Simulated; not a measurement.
Method: DFT PBE, scalar-relativistic, plane waves, PAW. Cutoff 420 eV, Γ-centred meshes of about 0.25 Å⁻¹ or finer for metals and 0.3 Å⁻¹ for insulators (2π included), Gaussian smearing. No spin polarisation.

These relaxed cells of Al₅Ga both derive from the fcc lattice, more or less distorted, and differ in how Al and Ga are arranged on its sites.

Cell 1.

```xyz
6
Lattice="2.8810 0.0000 0.0000 -1.4405 2.4951 0.0000 0.0000 0.0000 14.0079" Properties=species:S:1:pos:R:3 pbc="T T T"
Al    1.4405    0.8317   11.6409
Al    0.0000    1.6634    9.3292
Al    0.0000    1.6634    2.3670
Al    1.4405    0.8317    4.6786
Al    0.0000    0.0000    7.0039
Ga    0.0000    0.0000    0.0000
```

Cell 2.

```xyz
6
Lattice="2.5347 -4.2652 0.0000 2.5347 4.2652 0.0000 -1.7065 0.0000 4.6480" Properties=species:S:1:pos:R:3 pbc="T T T"
Al   -0.8533    0.0000    2.3240
Al    1.6815   -1.4334    2.3240
Al    1.6815    1.4334    2.3240
Al    2.5347    2.8460    0.0000
Al    2.5347   -2.8460    0.0000
Ga    2.5347    0.0000    0.0000
```

Q: Which ordering is lower in energy, and by how much?

A: Cell 1 (P-3m1) is lower; cell 2 (C2/m) lies 14 meV/atom higher. Cell 1, 16.8 Å³/atom, no gap on its mesh: around Al on a site of symmetry 3m lie 9 Al at 2.85–2.88 Å and 3 Ga at 2.89 Å; Al on a second site of symmetry 3m has 12 Al at 2.85–2.88 Å; Al on a site of symmetry -3m is surrounded by 12 Al at 2.86–2.88 Å; Ga is surrounded by 6 Ga at 2.88 Å and 6 Al at 2.89 Å. Cell 2, 16.8 Å³/atom, no gap on its mesh: Al on a site of symmetry 2/m has 10 Al at 2.83–2.91 Å and 2 Ga at 2.87 Å; Al on a site of symmetry 2 is surrounded by 10 Al at 2.83–2.91 Å and 2 Ga at 2.86 Å; Al on a second site of symmetry 2 has 9 Al at 2.84–2.91 Å and 3 Ga at 2.85–2.91 Å; Ga is surrounded by 12 Al at 2.85–2.91 Å.

For metals, differences of a few meV/atom aren't resolved. With atoms moved at random, cell 1 came back. Cell 2 had no clear such test and can be a saddle point. Other orderings may lie lower.

Wall time of the runs, where recorded: PBE cell relaxation (2 runs, 6 atoms), 34 s to 1.8 min each on one thread; PBE phonon run, 6.2 min on 3 threads. They ran on Arm Neoverse V2. Launch command of the longest: `dft run input.yaml --threads 3 --pin off --max-ram 7680MiB --backend cpu --events-out ev --progress --plain --runs-dir out`. Each time covers all that its run computed. The hosts were shared, and the program was a development build.
